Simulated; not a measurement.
Level of theory: DFT PBE, scalar-relativistic, plane waves, PAW. All cells share a 420 eV cutoff and Γ-centred k meshes spaced at most about 0.3 Å⁻¹ (about 0.25 or finer for metals, 2π included). No spin polarisation.

Temperature and zero-point effects are left out.

Two forms of Si3F were relaxed alike.

1. Space group Im-3m (No. 229), cubic, a = 4.926 Å. Si has 2 F at 2.46 Å and 4 Si at 2.46 Å; F has 6 Si at 2.46 Å (long against covalent radii, as for large ions).

2. Space group P4/mmm (No. 123), tetragonal, a = 4.598 Å, c = 2.658 Å. Around Si on a site of symmetry mmm lie 4 F at 2.66 Å, 6 Si at 2.66 Å and 4 Si at 3.25 Å; Si on a site of symmetry 4/mmm has 10 Si at 2.66 Å and 4 F at 3.25 Å; F is surrounded by 8 Si at 2.66 Å, 2 F at 2.66 Å and 4 Si at 3.25 Å (long against covalent radii, as for large ions).

Problem. Which would you expect to be lower, and how large is the difference?

Solution. Cell 1 is lower, by 126 meV/atom. Cell 1 has space group Im-3m (No. 229), 14.9 Å³/atom and no gap on its mesh; cell 2 has space group P4/mmm (No. 123), 14.0 Å³/atom and no gap. Counting Si atoms around F (those within 1.25 times the shortest such distance or 1.15 times the sum of covalent radii, 1.27 where that leaves under three; a plus sign parts nearer from farther groups; the shortest distance is added where it exceeds 1.18 times the sum of covalent radii), cell 1 has F 6 from 2.5 Å and cell 2 has F 8+4 from 2.7 Å. Cell 1 holds Si–Si bonds in all directions (shortest 2.46 Å); in cell 2 the shortest Si–Si distance is 2.66 Å, near bonding range too. The lower one is the more open, so pressure narrows the difference. Both come from invented guesses. The lowest form computed isn't among them: it has the BiF3 (D0_3) type, space group Fm-3m (No. 225), 13.4 Å³/atom and lies 50 meV/atom below the best shown.

In Im-3m, P4/mmm an odd number of electrons in the primitive cell allows no gap without spin; a larger cell or a magnetic state could open one. Cells relaxed within their symmetry can be saddle points. Some candidate types were left out of the draw beforehand, so a known form may be missing.
